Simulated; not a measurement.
# BaTiO₃ at a changed volume: ¹³⁵Ba NMR of the central transition

Cell: an entry of the Crystallography Open Database (COD), relaxed with PBE at fixed cell and then changed (volume scaled by 1.02, ions relaxed).

```
CELL_PARAMETERS angstrom
4.01049 0.00000 0.00000
0.00000 2.85584 2.86465
0.00000 -2.85584 2.86465
ATOMIC_POSITIONS crystal
Ba 0.00000 0.00825 0.00825
Ti 0.50000 0.52278 0.52278
O 0.00000 0.49114 0.49114
O 0.50000 0.49255 0.98150
O 0.50000 0.98150 0.49255
```

Atoms are numbered from 1 in the order listed; like atoms form one site, named after its first atom.

The numbers come from a DFT calculation (PBE, plane waves and PAW, scalar-relativistic, 420 eV cutoff, Γ-centred 8×8×8 k-points, Fermi–Dirac smearing 0.02 eV).

¹³⁵Ba has I = 3/2 and Q = 153.0 mb (Pyykkö 2018); at 16.4 T its Larmor frequency is ν₀ = 69.8 MHz (from the bare nuclear moment; shielding lowers the observed one by a per cent or two). Only the quadrupole interaction is simulated: positions count from each site's isotropic chemical shift, and J coupling is left out, as are shift anisotropy and dipolar coupling, which fast spinning averages.

**Question.** Give C_Q, η, the quadrupolar product P_Q = |C_Q|(1 + η²/3)^½, the second-order isotropic shift and the breadth of the pattern (fast magic-angle spinning) for each Ba site.

**Answer.** 

```json
{"site": "Ba", "first shell": "12 O at 2.77–2.96 Å", "C_Q (MHz)": "2.67", "η": "0.37", "P_Q (MHz)": "2.73", "δ_QIS (ppm)": "-38.1", "breadth (kHz)": "6.15"}
```

δ_QIS = −(ν_Q²/30ν₀²)[I(I+1) − 3/4](1 + η²/3) × 10⁶ ppm with ν_Q = 3|C_Q|/[2I(2I−1)]; it falls as 1/B₀² in ppm, and the breadth as 1/B₀ in kHz.

Without spin–orbit coupling (the program notes it for Ba) the gradients can shift by some per cent, and by up to a factor of two, as the program warns.

The run behind this (5 atoms in its input) took 53 s of wall time on one thread of Intel Xeon Platinum 8488C (Sapphire Rapids), with a peak memory of 0.54 GiB. The command was `dft run input.yaml --threads 1 --pin off --max-ram 3072MiB --backend cpu --events-out ev --progress --plain --runs-dir out`. The host was shared, and the program was a development build.
